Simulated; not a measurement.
This log comes from an electronic-structure code, run on a free-standing honeycomb monolayer of LaN. It starts from the PBE minimum.

Structure:
```xyz
2
Lattice="4.0370 0.0000 0.0000 -2.0185 3.4962 0.0000 0.0000 0.0000 24.6000" Properties=species:S:1:pos:R:3 pbc="T T F"
La    0.0000    2.3308    8.1970
N     2.0185    1.1654    8.2030
```
The sheet repeats along a and b alone.

What the program printed (shortened):
```
Crystal: 2 atoms, lattice volume = 347.204 Å³
Basis set: ecut = 500 eV, 8855 PW (Γ)
Bands: 12, of which v1, the nominal top of the filled ones, is band 8 counted from 1 (7 counted from 0)
Symmetry: 6 space group operations
Space group: P3m1 (ITA 156)
k-points: 7 of 36 (time reversal used)
preconditioner: auto → none  [σ=0.020 eV  ℏωp=4.9 eV]
relax step 1: F+E_penalty+E_count = -6651.06035606 eV  max|allowed force component| = 9.178e-4 eV/Å  Δτ_max = 0.0000 Å  P = +0.062 N/m  Ω = 347.204 Å³
relax step 2: F+E_penalty+E_count = -6651.06037794 eV  max|allowed force component| = 1.048e-3 eV/Å  Δτ_max = 0.0004 Å  P = +0.002 N/m  Ω = 347.633 Å³
relax step 3: F+E_penalty+E_count = -6651.06038799 eV  max|allowed force component| = 1.020e-3 eV/Å  Δτ_max = 0.0000 Å  P = +0.002 N/m  Ω = 347.633 Å³  (SCF on a basis re-selected at this cell)
WARN: The output density's exchange-correlation potential varies sharply where the density is thin. Do not read a vacuum level from v_tot or v_xc, or from such a field of the output density. […]
Free energy (F): -6651.060388 eV
Internal energy: -6651.058316 eV  (E = F + TS)
E sigma→0 (E₀):  -6651.059352 eV
Entropy (-TS):   -0.002072 eV (-1.036 meV/atom)
Fermi energy:    -1.969584 eV
--- Per-component energies (eV) ---
  E_band       = -234.236965
  E_kinetic    = 322.391052
  E_local      = -9610.966636
  E_nonlocal   = 140.780174
  E_hartree    = 4613.992574
  E_xc         = -191.522956
  E_vxc        = -245.569948
  E_paw        = -5566.977185
  E_vpaw       = -82.754178
  E_vtau       = 13.897487
  E_ewald      = 3641.205696
  E_core_change = 0.038948
  E_smearing   = -0.002072
--- Forces (eV/Å), atoms counted from 1 ---
  atom   1  La      0.00000      0.00000      0.00102
  atom   2  N       0.00000      0.00000    -0.00102
--- 2D stress c σ (N/m, compression-positive) ---
        0.002027       0.000000       0.000000
        0.000000       0.002027       0.000000
        0.000000       0.000000       0.000000
  P = ½ c Tr σ = 0.0020 N/m
--- Relaxed structure (2 steps of the walk, 2 accepted, 1 SCFs on fresh bases) ---
  F+E_penalty+E_count = -6651.06038799 eV   max|allowed force component| = 1.020e-3 eV/Å
  cell:  # Å, volume = 347.6326 Å³
    - [4.039498, 0.000000, 0.000000]
    - [-2.019749, 3.498308, 0.000000]
    - [0.000000, 0.000000, 24.600000]
  atoms:
    - { symbol: La, position: [0.333333, 0.666667, 0.333226] }
    - { symbol: N, position: [0.666667, 0.333333, 0.333441] }
```

Problem. Write the input file that gave this output.

Solution.
```yaml
crystal:
  # lattice and atoms as above
  periodic: [true, true, false]
kpoints:
  mp_grid: { grid: [6, 6, 1] }
hamiltonian:
  xc: r2scan
scf:
  occupations: { method: fermi_dirac, width: 0.02 }
relax:
  f_tol: 0.005
  cell: {}
```
The term E_vtau belongs to a meta-GGA, which reads the kinetic-energy density. A stress in N/m and a mesh with one point along c mark a sheet. The relax steps with a changing cell volume need the relax block with cell. Close relatives of this functional can't be ruled out from these lines alone. Keys that only write grids to files are left aside. Not every key shows in the log; this is the file that was used.

It took 6 s on 1 × NVIDIA H100 80GB HBM3 with 2 threads of AMD EPYC 7R13 Processor (Zen 3) (shared host), load about 2.4 per core; peak host memory 1.7 GiB.

Values at 0 K without nuclear motion; spin polarisation is off, and the phase may be a hypothetical one.
